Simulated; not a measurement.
Working through a ranking of structure types by relaxed energy of Ti3Sn on several prototypes

Program: an electronic-structure code through its Python package.

The cells in order, each with its output:

**Cell 1**
```python
import warnings

import dft as az
import numpy as np
import spglib


def fe3al(first, second, a):
    return (
        az.Lattice.fcc(a)
        .space_group(225)
        .atom(first, (0, 0, 0))
        .atom(second, (0.5, 0.5, 0.5))
        .atom(second, (0.25, 0.25, 0.25))
        .primitive()
    )
```

**Cell 2**
```python
def cu3au(A, B, a):
    return (
        az.Lattice.cubic(a)
        .space_group(221)
        .atom(A, (0, 0, 0))
        .atom(B, (0, 0.5, 0.5))
    )
```

**Cell 3**
```python
def reo3(a_site, b_site, a):
    return (
        az.Lattice.cubic(a)
        .space_group(221)
        .atom(a_site, (0, 0, 0))
        .atom(b_site, (0.5, 0, 0))
    )
```

**Cell 4**
```python
def ground_state(name, crystal):
    calc = (
        crystal.calculation()
        .basis(17 * az.Ha)
        .functional("pbesol")
        .kpoints(spacing=0.16)
        .occupations("cold", width=0.1)
        .stress()
        .band_table()
    )
    calc = calc.relax(force_tolerance=0.02, max_steps=60, cell=True)
    return calc.run(threads=1)
```

**Cell 5**
```python
def relaxed_twice(name, crystal):
    # the second pass draws mesh and plane waves anew for the relaxed cell
    first = ground_state(name, crystal)
    again = az.Crystal(lattice=az.Lattice.of(first.lattice.cell_ang))
    for site in first.report["lattice"]["sites"]:
        again = again.atom(site["symbol"], site["position_frac"])
    return ground_state(name, again)
```

**Cell 6**
```python
def pressure_gpa(outcome):
    return float(np.trace(outcome.report["stress_gpa"]) / 3)
```

**Cell 7**
```python
def space_group(outcome):
    sites = outcome.report["lattice"]["sites"]
    kinds = sorted({site["symbol"] for site in sites})
    cell = (outcome.lattice.cell_ang, [site["position_frac"] for site in sites], [kinds.index(site["symbol"]) for site in sites])
    return spglib.get_spacegroup(cell, symprec=0.01)
```

**Cell 8**
```python
warnings.simplefilter("ignore", az.DeckWarning)
```

**Cell 9**
```python
phases = {}
phases["Fe3Al"] = fe3al("Sn", "Ti", 6.61)
phases["Cu3Au"] = cu3au("Sn", "Ti", 4.16)
phases["ReO3"] = reo3("Sn", "Ti", 4.54)

done = {}
for name, crystal in phases.items():
    try:
        done[name] = relaxed_twice(name, crystal)
    except az.NonConvergedError as error:
        print(name, "did not converge:", str(error)[:120])
```

**Cell 10**
```python
energy = {name: o.report["energy_sigma0_ev"] / len(o.lattice.sites) for name, o in done.items()}
lowest = min(energy.values())
rows = [(name, len(o.lattice.sites), 1000 * (energy[name] - lowest), pressure_gpa(o), space_group(o)) for name, o in done.items()]
rows.sort(key=lambda row: row[2])
print("     phase       atoms  dE (meV/atom)     P (GPa)  space group")
for row in rows:
    print(f"{str(row[0]):>10}  {row[1]:10d}  {row[2]:13.1f}  {row[3]:10.2f}  {str(row[4]):>11}")
print("lowest in energy:", rows[0][0])
```
Output:
```text
     phase       atoms  dE (meV/atom)     P (GPa)  space group
     Cu3Au           4            0.0       -0.01  Pm-3m (221)
     Fe3Al           4           91.8       -0.02  Fm-3m (225)
      ReO3           4         2188.2        0.01  Pm-3m (221)
lowest in energy: Cu3Au
```

Caveats:
- Pressure is positive in compression.
- The cells are built on prototypes, so most aren't the phase found in nature. Rows bear the name of their start, and a relaxation keeps or raises the symmetry. Differences under 10 to 15 meV an atom lie within the error of mesh and functional.
- Wall time of the script: 3.6 min on 1 thread of Arm Neoverse V1, on a shared host, peak memory 0.58 GiB.
